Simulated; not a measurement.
Below is a relaxed structure of Mg3SiN. The cell was found from a structure generator's guess, not taken from experiment.

The calculation used an electronic-structure code, DFT PBE, scalar-relativistic, plane waves, PAW. Cutoff 420 eV, Γ-centred mesh, Gaussian smearing, no spin polarisation.

```yaml
crystal:
  lattice:
    - [5.73999, 0.00000, 0.00000]
    - [0.00000, 5.73999, 0.00000]
    - [0.00000, 0.00000, 3.33820]
  atoms:
    - { symbol: Mg, position: [0.00000, 0.50000, 0.00000] }
    - { symbol: Mg, position: [0.50000, 0.00000, 0.00000] }
    - { symbol: Mg, position: [0.00000, 0.00000, 0.00000] }
    - { symbol: Si, position: [0.50000, 0.50000, 0.50000] }
    - { symbol: N, position: [0.50000, 0.50000, 0.00000] }
```

Energies over the elements count from the elements' standard structures at the same level (N₂ as a molecule), with no fitted energy shifts.

Question: Find its symmetry and describe it.

Answer: P4/mmm (No. 123). Conventional cell: a = 5.740 Å, c = 3.338 Å. Mg on a site of symmetry mmm has 2 Mg at 2.87 Å, 2 N at 2.87 Å, 4 Si at 3.32 Å and 2 Mg at 3.34 Å; Mg on a site of symmetry 4/mmm is surrounded by 4 Mg at 2.87 Å and 2 Mg at 3.34 Å; Si is surrounded by 2 N at 1.67 Å, 8 Mg at 3.32 Å and 2 Si at 3.34 Å; N is surrounded by 2 Si at 1.67 Å and 4 Mg at 2.87 Å.

Question: What is its formation energy per atom?

Answer: +0.48 eV/atom. It can't be a ground state, since the elements alone are lower.

Question: Is it a metal?

Answer: Yes, bands cross the Fermi level on the 8×8×12 mesh.

The last run used an 8×8×12 mesh (in the run's order of axes) for its 5-atom cell and Gaussian smearing of 0.10 eV. Symmetry constrained the relaxation, so the result can be a saddle point. Another cell of Mg3SiN relaxed alike, in Pm-3m, lies 0.82 eV/atom lower, so this cell isn't the stable form at this level.

Wall times with 5 atoms in the input, where recorded: PBE single point (3 runs), 3.2 to 12 s each; PBE cell relaxation (4 runs), 5.7 to 56 s each. They ran on one thread of Intel Xeon Platinum 8488C (Sapphire Rapids). Launch command: `dft run input.yaml --threads 1 --pin off --max-ram 2560MiB --backend cpu --events-out ev --progress --plain --runs-dir out`. Each time covers all that its run computed. The hosts were shared with other jobs. The program was a development build.
